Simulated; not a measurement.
Input and command of a plane-wave DFT calculation:

```yaml
crystal:
  lattice:
    - [5.6863610777, 0.0, 0.0]
    - [0.0, 5.6863610777, 0.0]
    - [0.0, 0.0, 5.6863610777]
  atoms:
    - { symbol: Hf, position: [0.0, 0.0, 0.0] }
    - { symbol: Hf, position: [0.5, 0.5, 0.5] }
    - { symbol: Hg, position: [0.0, 0.5, 0.25] }
    - { symbol: Hg, position: [0.0, 0.5, 0.75] }
    - { symbol: Hg, position: [0.25, 0.0, 0.5] }
    - { symbol: Hg, position: [0.75, 0.0, 0.5] }
    - { symbol: Hg, position: [0.5, 0.75, 0.0] }
    - { symbol: Hg, position: [0.5, 0.25, 0.0] }
basis:
  ecutwfc: 420
kpoints:
  mp_grid: { grid: [8, 8, 8] }
hamiltonian:
  xc: pbe
scf:
  occupations: { method: gaussian, width: 0.1 }
output:
  forces: true
  stress: true
  eigenvalues: true
relax:
  adjacent_minimum: "off"
  f_tol: 0.01
  max_steps: 80
  cell: { stress_tol: 0.05 }
```

```bash
dft run input.yaml --threads 1 --pin off --max-ram 2560MiB --backend cpu --events-out ev --progress --plain --runs-dir out
```

Processor: AMD EPYC 7R43 64-Core Processor (Zen 3), 1 thread, on a host shared with other jobs.

Task: How long does it run, and how much memory does it take?

Result: About 4.7 min on 1 thread of AMD EPYC 7R43 64-Core Processor (Zen 3), with other jobs on the host, peak memory 0.79 GiB. It solves 104 bands at 35 k points (the mesh reduced by the symmetry that the task leaves, which can be less than the crystal's) with about 3695 plane waves (on the last cell), in 25 SCF iterations over 4 ionic steps.
